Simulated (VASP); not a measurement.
## MgO2: relaxation of cell and atoms with PBE

MgO2:

```
Mg O
1.0
    -1.99677    1.99677    2.35881
     1.99677   -1.99677    2.35881
     1.99677    1.99677   -2.35881
Mg O
2 4
Direct
  0.25000 0.25000 0.00000
  0.75000 0.75000 0.00000
  0.12461 0.62461 0.74922
  0.62461 0.87539 0.50000
  0.87539 0.37539 0.25078
  0.37539 0.12461 0.50000
```

The cell was built by a generator and needn't be a form met in nature.

* Program: VASP 6.6.1
* Task: relaxation of cell and atoms
* Functional: PBE
* Potentials or basis: VASP PAW PBE potentials, release 64 (Mg, O)
* Cutoff: 700 eV
* k mesh: 12 × 12 × 12
* Occupations: gaussian, width 0.02 eV
* Spin: no spin polarisation
* Target pressure: 104 GPa
* Further INCAR settings: ALGO = Normal; EDIFF = 1e-07; IBRION = 2; EDIFFG = -0.002; NSW = 80; ISIF = 3
* Target pressure: 104 GPa

| Item | Value |
| --- | --- |
| Relaxed volume | 6.27 Å³/atom |
| Relaxed cell | a = 3.679 Å, b = 3.679 Å, c = 3.679 Å, α = 114.27°, β = 114.27°, γ = 100.26° |
| Space group after relaxing (to 0.05 Å) | I4/mcm (No. 140) |
| Energy change on relaxing (the enthalpy is what falls) | +0.4 meV/atom |
| Ionic steps | 3 |
| Pressure after relaxing | 104.0 GPa |
| Band gap on the k mesh | 3.75 eV, indirect (least direct gap 4.72 eV) |

The path:
```csv
step,energy change (eV),largest force (eV/Å),pressure (GPa),volume (Å³)
1,0.0000,0.0001,103.95,37.62
2,0.0069,0.0014,104.09,37.61
3,0.0025,0.0003,104.00,37.62
```

Final structure:
```xyz
6
Lattice="-1.9967 1.9967 2.3587 1.9967 -1.9967 2.3587 1.9967 1.9967 -2.3587" Properties=species:S:1:pos:R:3 pbc="T T T"
Mg    0.0000    0.0000    1.1794
Mg    0.0000    0.0000    3.5381
O     2.4943    0.4976    0.0000
O     1.4991    0.4976    2.3587
O    -0.4976    1.4991    2.3587
O     0.4976    1.4991    0.0000
```

Levels at points of the mesh, in eV from the valence-band top:
| k point | band 12 | band 13 | band 14 | band 15 | band 16 | band 17 |
| --- | --- | --- | --- | --- | --- | --- |
| (0.00, 0.00, 0.00) | -3.91 | -3.91 | -0.53 | 5.18 | 5.18 | 8.42 |
| (0.50, 0.00, 0.00) | -2.86 | -2.39 | -2.39 | 3.86 | 3.86 | 11.19 |
| (0.50, 0.50, 0.00) | -2.88 | -2.60 | -1.63 | 4.49 | 4.90 | 10.78 |
| (0.50, 0.50, 0.50) | -1.67 | -1.67 | 0.00 | 4.95 | 4.95 | 12.33 |

Wall time 36 s on 4 MPI ranks on AMD EPYC 9R45 96-Core Processor (Zen 5) (shared host), peak memory 0.27 GiB a rank.

Caveat: the cell is relaxed towards a set pressure, so the enthalpy falls and the energy may rise. A k mesh can miss the band edges.
